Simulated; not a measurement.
Computed with DFT PBE, scalar-relativistic, plane waves, PAW. All cells share a 420 eV cutoff and Γ-centred k meshes spaced about 0.3 Å⁻¹ or finer (0.25 for metals, 2π included). No spin polarisation.

Temperature and zero-point effects are left out.

Compare these two cells of Sb₂Te₂O₃, each relaxed at this level.

A.

Space group P6mm (No. 183). a = 5.861 Å, b = 5.861 Å, c = 7.612 Å, α = 90.00°, β = 90.00°, γ = 120.00°
| atom | site | symmetry | x | y | z |
| --- | --- | --- | --- | --- | --- |
| Sb | 2b | 3m. | 0.6667 | 0.3333 | 0.1530 |
| Te | 1a | 6mm | 0.0000 | 0.0000 | 0.3637 |
| Te | 1a | 6mm | 0.0000 | 0.0000 | 0.7054 |
| O | 3c | 2mm | 0.5000 | 0.5000 | 0.0149 |

B.

Space group Pcc2 (No. 27). a = 8.322 Å, b = 8.970 Å, c = 5.773 Å, α = 90.00°, β = 90.00°, γ = 90.00°
```json
{"atom": "Sb", "site": "4e", "symmetry": "1", "x": "0.8833", "y": "0.1806", "z": "0.6195"}
{"atom": "Te", "site": "4e", "symmetry": "1", "x": "0.6587", "y": "0.5502", "z": "0.6370"}
{"atom": "O", "site": "4e", "symmetry": "1", "x": "0.9499", "y": "0.2776", "z": "0.3204"}
{"atom": "O", "site": "2a", "symmetry": "..2", "x": "0.0000", "y": "0.0000", "z": "0.4954"}
```

Question: Which form is favoured at zero pressure, and by what margin per atom?

Answer: B is lower, by 185 meV/atom. A has space group P6mm (No. 183), 32.3 Å³/atom and no gap on its mesh; B has space group Pcc2 (No. 27), 30.8 Å³/atom and a gap of 0.70 eV. Counting O atoms around Sb and Te (those within 1.25 times the shortest such distance or 1.15 times the sum of covalent radii; the shortest distance is added where it is long for a bond; a slash parts the counts of unlike sites), A has Sb 3, Te 6 from 3.8 Å/6 from 4.0 Å and B has Sb 3, Te 1 from 3.1 Å. A holds Te–Te pairs (shortest 2.60 Å); B holds Te–Te chains (shortest 2.79 Å). In A, Sb has 3 O at 1.99 Å; around Te on its first site lies 1 Te at 2.60 Å; O is surrounded by 2 Sb at 1.99 Å; 1 more site not described. In B, around Sb lie 3 O at 2.01–2.02 Å; Te is surrounded by 1 Te at 2.79 Å, 2 Te at 3.02 Å and 1 O at 3.06 Å; O on a site of symmetry 1 has 2 Sb at 2.01 Å, 1 O at 2.72 Å, 3 O at 3.00–3.15 Å and 1 Te at 3.06 Å; 1 more site not described. Both come from trial cells of a structure search.

No dispersion correction is applied, so the spacing and binding between layers, chains or molecules are poorly described (P6mm), and this can change margins and order among such cells. Spin–orbit coupling, which can matter for Sb and Te, is left out. Kohn–Sham gaps at this level usually fall short of measured ones. The missing spin–orbit coupling can work the other way here. A magnetic state wasn't ruled out in cells without spin, among them P6mm. With atoms moved at random, B went lower on a coarse mesh, which no converged run confirmed. Other cells relaxed within their symmetry can be saddle points.

Time and hardware: of two of the runs behind this (PBE cell relaxation; inputs of 7 to 14 atoms), the shorter took 4.6 min of wall time and the longer 5.1 min, on 1 to 4 threads of Arm Neoverse V2. Launch command of the longer: `dft run input.yaml --threads 4 --pin off --max-ram 10240MiB --backend cpu --events-out ev --progress --plain --runs-dir out`. The hosts were shared, and the program was a development build.
